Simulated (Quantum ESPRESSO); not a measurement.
SnGe:

```
CELL_PARAMETERS angstrom
0.00000 2.90110 2.90110
2.90110 0.00000 2.90110
2.90110 2.90110 0.00000
ATOMIC_POSITIONS crystal
Sn 0.50000 0.50000 0.50000
Ge 0.00000 0.00000 0.00000
```

The cell was built by a generator and needn't be a form met in nature.

```yaml
Program: Quantum ESPRESSO 7.5
Task: phonons
Functional: PBE
Potentials_or_basis: SPMS 1.0 PBE
Cutoff: 952 eV
Density_cutoff: 3810 eV
k_mesh: 7 × 7 × 7
Occupations: cold, width 0.2 eV
Spin: no spin polarisation
Mixing_beta: 0.5
Most_SCF_iterations: 120
SCF_threshold: 4e-10 Ry
```

The cell and the atoms were relaxed first, to 24.45 Å³/atom (a = 4.105 Å, b = 4.105 Å, c = 4.105 Å, α = 60.00°, β = 60.00°, γ = 60.00°), and the response was taken there.

At Γ the optical frequencies are 120 120 120 cm⁻¹, at a pressure of 0.0 GPa.

Question: How do the modes respond when the cell is scaled evenly, at fixed shape?

Answer: The highest mode has a Grüneisen parameter of 2.69 and moves by +5.8 cm⁻¹ per GPa. None of the listed modes softens on compression. The pressures give a bulk modulus of about 56 GPa.

Frequencies at 99 % and 101 % of the volume (pressures 0.6 and -0.5 GPa), ions relaxed:
| mode | 99 % (cm⁻¹) | 101 % (cm⁻¹) | Grüneisen parameter |
| --- | --- | --- | --- |
| 4 | 123.2 | 116.7 | 2.69 |
| 5 | 123.2 | 116.7 | 2.69 |
| 6 | 123.2 | 116.7 | 2.69 |

Modes are matched by their order; those that don't vary smoothly over the three volumes are left out.

Caveat: the mesh is thin for the phonons of a metal.

Run time: the PBE phonon run behind this took 31 min (wall time) on one thread of Arm Neoverse V1. The host was shared with other jobs.
